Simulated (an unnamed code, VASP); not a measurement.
# KF: VASP beside the unnamed code

Wanted: the spread between two codes on one cell, functional and k mesh. The cell is taken from a series of runs on this material, whose earlier steps may have relaxed, scaled, displaced or heated it; both programs get it as it stands.

Method: plane waves, with VASP 6.6.1 beside it; LDA, in the unnamed code.

### Step 1. The structure

The cell holds 4 atoms: 2 F and 2 K. Its edges and angles: a = 3.582 Å, b = 3.582 Å, c = 29.150 Å, α = 90.0°, β = 90.0°, γ = 90.0°. Vacuum lies along c.

### Step 2. The unnamed code: zone-centre phonons, LDA

The unnamed code runs on its PAW soft_1 files.

Second derivatives magnify differences that forces hide, and they need a tight electronic threshold.

The input, input.yaml:

```yaml
crystal:
  lattice:
    - [2.5329765977, 2.5329765977, 0.0]
    - [-2.5329765977, 2.5329765977, 0.0]
    - [0.0, 0.0, 29.1500029]
  atoms:
    - { symbol: F, position: [0.5, 0.5, 0.2262840388] }
    - { symbol: F, position: [0.0, 0.0, 0.3114517567] }
    - { symbol: K, position: [0.0, 0.0, 0.2242109614] }
    - { symbol: K, position: [0.5, 0.5, 0.3135248341] }
  periodic: [true, true, false]
kpoints:
  mp_grid: { grid: [8, 8, 1] }
hamiltonian:
  xc: lda
  pseudopotentials: { kind: paw, paw: { folder: soft_1 }, xc_functional: pbe }
scf:
  occupations: { method: fixed }
output:
  eigenvalues: true
phonons:
  method: dfpt
  dielectric: true
```

The run is started by

```sh
$ dft run input.yaml --threads 8 --pin off --max-ram 16384MiB --backend cpu --events-out ev --progress --plain --runs-dir out
```

Numbers of over 12 decimals in the logs are rounded to 6 here.

Output:

```text
Warning: phonons.dielectric: true without phonons.rigid_motions: the static dielectric tensor ε⁰ will be withheld (ε∞, Z* and the rows of modes are given); for a crystal or a slab, whose only rigid motions are the translations, set phonons.rigid_motions: translations
Warning: crystal.symmetry: narrowed to the stabiliser of the run's FFT grids — unitary ops 16 → 8. A phonons.method: dfpt run fills in the rows of the dynamical matrix that it does not solve by its symmetry operations, which is exact only for operations that map its FFT grids onto themselves: filled in by any other, the frequencies could depend on the order in which like atoms are typed, or, by more than the grids' own error, on where the crystal sits among the grids' points. Excluded: 8 operations. The run can therefore solve more perturbations, solve them on more k-points, or both, and cost more. [rest of the remark cut]
Engine: dft, x86_64-unknown-linux-gnu
Pseudopotentials: kind: paw
Pseudopotential: F, paw, valence charge 7, recommended cutoff 420 eV (normal), soft_1/F.paw
Pseudopotential: K, paw, valence charge 9, recommended cutoff 420 eV (normal), soft_1/K.paw
Functional definition: SPW92
  exchange = slater_x
  correlation = pw_c
Crystal: 4 atoms, lattice volume = 374.051 Å³
Basis set: ecut = 420 eV, 7269 PW (Γ), exchange–correlation on 48×48×400 points (8 copies of the dense FFT grid, shifted against one another)
Bands: 20, of which v1, the nominal top of the filled ones, is band 16 counted from 1 (15 counted from 0)
Symmetry: 16 space group operations
k-points: 21 of 64 (irreducible under 2 space group operations, time reversal used)
Non-local potential: F, projectors of the file, l = 0: 2, l = 1: 2, l = 2: 1
Non-local potential: K, projectors of the file, l = 0: 3, l = 1: 2, l = 2: 2
PAW form: soft (Blöchl's): semilocal exchange-correlation on the pseudo side does not see the compensation charge
PAW frozen core: F, regenerated for the run's functional, and the local potential with it (the file was generated under x = pbe(κ = 0.804, μ = 0.219515), c = pbe(β = 0.066725))
PAW frozen core: K, regenerated for the run's functional, and the local potential with it (the file was generated under x = pbe(κ = 0.804, μ = 0.219515), c = pbe(β = 0.066725))
PAW one-centre angular grid: F, 110 points (default); XC on 64 Gauss nodes
PAW one-centre angular grid: K, 110 points (default); XC on 64 Gauss nodes
Initial density: superposition of atomic densities (neutral atoms: chi_scale 0, normalization atom)
Initial wavefunctions: pseudopotential atomic-orbital guess
Functional: x = slater, c = lda
SCF iter   1: F=—  HF=-4588.401995 eV  |F-HF|=—  |Δ(HF+E_count)|=         —  Δρ=4.28e-2  dr2=8.72e0  ethr=3.10e-3  ⟨swp⟩=8.8  Hψ=2644  notcnv=0  defer=34
preconditioner: auto → Resta (q_TF=auto, 1.811 Å⁻¹)  ε∞=1.3  [insulator: Δε(μ)=9.479 eV  Ē_g=17.349 eV  n_scr=36 (ndim 8)  ℏωp=10.2 eV  f_vac=0.721  ε∞_Penn≈1.3  vacuum switching on, ρ_ref=2.2e-2 e/Å³]
SCF iter   2: F=—  HF=-4585.687479 eV  |F-HF|=—  |Δ(HF+E_count)|=    2.71e0  Δρ=3.23e-2  dr2=1.77e0  ethr=3.10e-3  ⟨swp⟩=4.0  Hψ=1215  notcnv=0  defer=32
SCF iter   3: F=—  HF=-4585.232982 eV  |F-HF|=—  |Δ(HF+E_count)|=   4.54e-1  Δρ=5.81e-3  dr2=2.51e-1  ethr=3.10e-3  ⟨swp⟩=2.5  Hψ=984  notcnv=0  defer=31
SCF iter   4: F=—  HF=-4585.140748 eV  |F-HF|=—  |Δ(HF+E_count)|=   9.22e-2  Δρ=3.36e-3  dr2=2.45e-2  ethr=7.84e-4  ⟨swp⟩=3.1  Hψ=916  notcnv=0  defer=40
SCF iter   5: F=—  HF=-4585.135780 eV  |F-HF|=—  |Δ(HF+E_count)|=   4.97e-3  Δρ=8.73e-4  dr2=2.04e-3  ethr=7.64e-5  ⟨swp⟩=3.7  Hψ=808  notcnv=0  defer=42
SCF iter   6: F=—  HF=-4585.135443 eV  |F-HF|=—  |Δ(HF+E_count)|=   3.37e-4  Δρ=2.67e-4  dr2=2.47e-4  ethr=6.38e-6  ⟨swp⟩=3.0  Hψ=812  notcnv=0  defer=42
SCF iter   7: F=—  HF=-4585.135385 eV  |F-HF|=—  |Δ(HF+E_count)|=   5.82e-5  Δρ=6.60e-5  dr2=1.56e-5  ethr=7.71e-7  ⟨swp⟩=2.3  Hψ=654  notcnv=0  defer=42
SCF iter   8: F=—  HF=-4585.135383 eV  |F-HF|=—  |Δ(HF+E_count)|=   2.11e-6  Δρ=7.38e-6  dr2=1.72e-7  ethr=4.86e-8  ⟨swp⟩=2.2  Hψ=695  notcnv=0  defer=42
SCF iter   9: F=—  HF=-4585.135340 eV  |F-HF|=—  |Δ(HF+E_count)|=   4.30e-5  Δρ=1.18e-6  dr2=2.66e-9  ethr=5.38e-10  ⟨swp⟩=3.2  Hψ=931  notcnv=0  defer=42
SCF iter  10: F=-4585.135340 eV  HF=-4585.135340 eV  |F-HF|=2.09e-11  |Δ(HF+E_count)|=  6.28e-10  Δρ=2.00e-7  dr2=8.58e-11  ethr=1.00e-12  ⟨swp⟩=15.5  Hψ=4328  notcnv=0
SCF 1 converged in 10 iterations: F = -4585.135340 eV  dr2 = 8.58e-11
  greatest PAW one-centre occupation: 0.985 electrons in one spin orbital (limit 2), on the K atom at site 3 (counted from 0), in its partial waves of l = 0
DFPT response loops at Γ: preconditioner auto → none (the input reference at scf.mixing.eps_inf says where Resta's filter doesn't serve); β = 0.50; Broyden in place of MSR1
SCF converged after 10 iterations
Free energy (F): -4585.135340 eV
Harris-Foulkes:  -4585.135340 eV  (|F-HF|=2.09e-11)
Internal energy: -4585.135340 eV  (E = F + TS)
E sigma→0 (E₀):  -4585.135340 eV
Fermi energy:    -6.336877 eV
--- Per-component energies (eV) ---
  E_band       = -494.764653
  E_kinetic    = 905.393218
  E_local      = -43653.346986  (includes V_loc(G=0)·N_el)
  E_nonlocal   = 209.603639
  E_hartree    = 21389.448007
  E_xc         = -419.367691
  E_vxc        = -526.154496  (∫ρ·V_xc dr)
  E_paw        = -1869.337541  (= ΣΔE_a)
  E_vpaw       = -209.157172  (= ΣTr[D̂ρ^β])
  E_aug_tail   = 0.001407  (compensation charges beyond the density's cutoff)
  E_ewald      = 18851.729105
  E_core_change = 0.741504  (= ΣΔE_core)
  E_smearing   = -0.000000  (= −TS)
  E_closure    = -0.000000  (closes the sum)
  Σ components = -4585.135340   (vs F -4585.135340, Δ=0.00e0)
--- Band table (eV; the first three rows and the last of 21) ---
  k-point 0: bands = [... 12 lower, -6.3666, -6.3666, -6.3369, -6.3369, -0.8614 (-0.8616°), -0.4945 (-0.4962°), 0.3840, 0.5035]
  k-point 1: bands = [... 12 lower, -6.4758, -6.4683, -6.4374, -6.4129, -0.6467 (-0.6470°), -0.3190 (-0.3206°), 0.5785, 0.6851]
  k-point 2: bands = [... 12 lower, -6.6821, -6.6082, -6.6065, -6.5930, -0.0535 (-0.0538°), 0.1957 (0.1944°), 1.1472, 1.2247]
  k-point 20: bands = [... 12 lower, -6.4610, -6.4610, -6.3671, -6.3671, 2.2055, 2.2055, 3.7930, 3.7930]
  ° read free of the cell's end (the report's vacuum.weakly_bound_levels)
--- Phonons (Γ-DFPT): 8 representative perturbations + reference, on 21 of 64 k-points (Σ response iterations 38) ---
  ASR residual: 3.294e-4 → 0.000e0 eV/Å²; symmetrization residual: 5.119e-6 eV/Å²
  The last average, over the group as it would stand without the narrowing to the FFT grids, took up to 1.170e-6 eV/Å² of the zone centre's force constants
  ASR residual per site (eV/Å²): 3.28e-4 3.29e-4 1.12e-4 1.10e-4
  Γ frequencies (cm⁻¹): 0.00 0.00 0.00 69.35 69.35 161.80 191.70 236.94 236.94 239.87 239.87 284.27
  ε∞ (high-frequency dielectric tensor):
        1.207931    -0.000000     0.000000
        0.000000     1.207931     0.000000
        0.000000     0.000000     1.101154
  α∞ (the layer's polarisability for a field applied outside it; Å, Gaussian; ε∞ is over the cell's 29.150 Å):
        0.482334    -0.000000     0.000000
        0.000000     0.482334     0.000000
        0.000000     0.000000     0.234644
  ε⁰ (static dielectric tensor): not given — the deck does not say what the cell's rigid motions are, and on a molecule in a box or a wire the rigid rotations would enter the sum over the modes at Γ. For a crystal or a slab, whose only rigid motions are the translations, set phonons.rigid_motions: translations.
  Born effective charges Z* (e; rows j = field, columns β = displacement):
    site 0:
        -1.19620    0.00000    0.00000
         0.00000   -1.19620    0.00000
        -0.00000    0.00000   -0.51906
    site 1:
        -1.19620    0.00000    0.00000
         0.00000   -1.19620    0.00000
         0.00000   -0.00000   -0.51906
    site 2:
         1.19620    0.00000    0.00000
        -0.00000    1.19620    0.00000
         0.00000   -0.00000    0.51906
    site 3:
         1.19620   -0.00000    0.00000
         0.00000    1.19620    0.00000
        -0.00000    0.00000    0.51906
  Z* charge neutrality: 2.766e-5 e pre-enforcement
  k-mesh period / interband length: 28.7 Å / 0.84 Å = 34.21 at k = (0.0000, 0.0000, 0.0000), direct gap 5.475 eV — 14 or more, which is no proof of convergence; an axis of the mesh has one division: compare the results on two meshes, or along an axis of vacuum in a longer cell
  optical modes at Γ without the LO–TO term, one row a degenerate level:
      ω (cm⁻¹)  modes    IR ((D/Å)²/amu)
         69.35      2             0.0000
        161.80      1             0.0000
        191.70      1             0.0000
        236.94      2            10.3278
        239.87      2             0.0000
        284.27      1             0.9723
```

Elapsed: 11 s, on 8 threads of AMD EPYC 9B45 (Zen 5), shared host; peak memory 1.2 GiB.

The column dr2 measures how far the density is from self-consistency, as an energy; F and HF (Harris–Foulkes) agree once it is small.

[end of part 1 of 3]

[Lines on the potential files, build, host, timing and source positions are cut from VASP's logs without a mark.]

[Logs are printed without paths, hosts, clocks, repeated set-up lines and the standing remarks that a program may print on its own settings, such as how far it seeks lower states.]

[Hosts, paths, dates, database ids (printed as entryN), source tags and the programs' standing remarks are cut or masked in the printed files.]

[VASP runs that did not converge can be left out without a line of their own.]
